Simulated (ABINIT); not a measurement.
The system is TePt.

```
Pt Te
1.0
     0.00000    3.24504    3.24504
     3.24504    0.00000    3.24504
     3.24504    3.24504    0.00000
Pt Te
1 1
Direct
  0.00000 0.00000 0.00000
  0.25000 0.25000 0.25000
```

Measurements of this composition are mostly on another form, of space group No. 166.

Base run:

| Item | Value |
| --- | --- |
| Program | ABINIT 10.8.3 (patched build) |
| Functional | PBEsol |
| Potentials or basis | JTH PAW PBE v2.0 |
| Cutoff | 517 eV |
| k mesh | 7 × 7 × 7 |
| Occupations | fermi-dirac, width 0.05 eV |
| Spin | no spin polarisation |

Its results: band gap on the k mesh none (metal or under the smearing width); pressure -12.6 GPa.

**Question.** After a change of settings the same cell gave: band gap on the k mesh none (metal or under the smearing width); pressure -11.9 GPa. Which change was it?
A. functional from PBEsol to LDA
B. functional from PBEsol to r2SCAN
C. functional from PBEsol to SCAN
D. functional from PBEsol to BLYP

**Answer.** B.

Caveats: the PAW data sets were made with another functional, which shifts forces and pressure a little; spin-orbit coupling is left out, which moves the levels of the heavy elements.

Run times: 6 timed runs behind this (inputs of 2 atoms) needed 83 s to 5.3 min of wall time each (median 90 s), on one thread of Arm Neoverse V2. For example: LDA band structure, 83 s; BLYP band structure, 88 s; PBEsol band structure, 91 s; r2SCAN band structure, 5.2 min; SCAN band structure, 5.3 min. Each time covers all that its run computed. The hosts were shared with other jobs.
